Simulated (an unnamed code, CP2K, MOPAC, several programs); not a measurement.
Energy against volume for KRbF2 as one 4-atom ordering (R-3m) on the rocksalt lattice, at fixed shape and fractional coordinates, computed by several methods (PBE and r2SCAN, where shown, with plane waves in the unnamed code); the cell shown is that of r2SCAN. With free coordinates or axes held, a curve is too stiff, and on another method's shape its minimum isn't the method's own volume. It is trigonal, R-3m (No. 166); conventional cell a = 3.866 Å, c = 19.036 Å, 20.53 Å³ an atom. K is surrounded by 6 F at 2.69 Å; Rb is surrounded by 6 F at 2.79 Å; F is surrounded by 3 K at 2.69 Å and 3 Rb at 2.79 Å. No spin polarisation. The prototype was imposed, so other structures may be more stable. Energies count from each curve's lowest point; fits are third-order Birch-Murnaghan.

Space group R-3m:H (No. 166). a = 3.866 Å, b = 3.866 Å, c = 19.036 Å, α = 90.00°, β = 90.00°, γ = 120.00°
```json
{"atom": "K", "site": "3a", "symmetry": "-3m", "x": "0.0000", "y": "0.0000", "z": "0.0000"}
{"atom": "Rb", "site": "3b", "symmetry": "-3m", "x": "0.6667", "y": "0.3333", "z": "0.8333"}
{"atom": "F", "site": "6c", "symmetry": "3m", "x": "0.3333", "y": "0.6667", "z": "0.9215"}
```

Question: PM7 (MOPAC), on the shape of the cell shown, as a cluster of 108 atoms at the zone centre, gives
```
V (Å³/atom)  E (meV/atom)
     18.065         79.57
     19.297         28.62
     20.529          3.60
     21.761          0.00
     22.992         13.72
```
What equilibrium volume and bulk modulus follow?

Answer: V₀ = 21.37 Å³ an atom and B₀ = 42 GPa.

light PBE (260 eV, its own mesh), on the shape of the cell shown:
```
V (Å³/atom)  E (meV/atom)
     18.887         30.54
     19.708         24.80
     20.529          7.32
     21.350          0.00
     22.171         15.39
     22.992         18.45
```
The points scatter about a smooth fit, as a low cutoff and a light mesh can make them, so no fit is quoted.

Question: r2SCAN, on the shape of its own relaxed cell, gives
```csv
V (Å³/atom),E (meV/atom)
19.297,8.62
19.913,2.05
20.529,0.00
21.145,1.74
21.761,6.64
```
What equilibrium volume and bulk modulus follow?

Answer: V₀ = 20.54 Å³ an atom and B₀ = 33 GPa.

Question: PBE, on the shape of its own relaxed cell, gives
```tsv
V (Å³/atom)	E (meV/atom)
20.446	7.43
21.098	1.78
21.751	0.00
22.403	1.57
23.056	5.79
```
What equilibrium volume and bulk modulus follow?

Answer: V₀ = 21.75 Å³ an atom and B₀ = 27 GPa.

PBE/SZV (CP2K), on the shape of the cell shown:

| V (Å³/atom) | E (meV/atom) |
| --- | --- |
| 18.065 | 207.15 |
| 19.297 | 112.42 |
| 20.529 | 52.15 |
| 21.761 | 16.80 |
| 22.992 | 0.00 |

The lowest point is an end point, so the minimum isn't bracketed.

Wall times, where recorded: PBE single point in the unnamed code (11 runs, 4 atoms), 0.55 to 1.8 s each on 2 threads; r2SCAN single point in the unnamed code (5 runs, 4 atoms), 4.2 to 4.9 s each on 2 threads. They ran on Arm Neoverse V1. The hosts were shared, so the times are rough. The unnamed code was a development build.
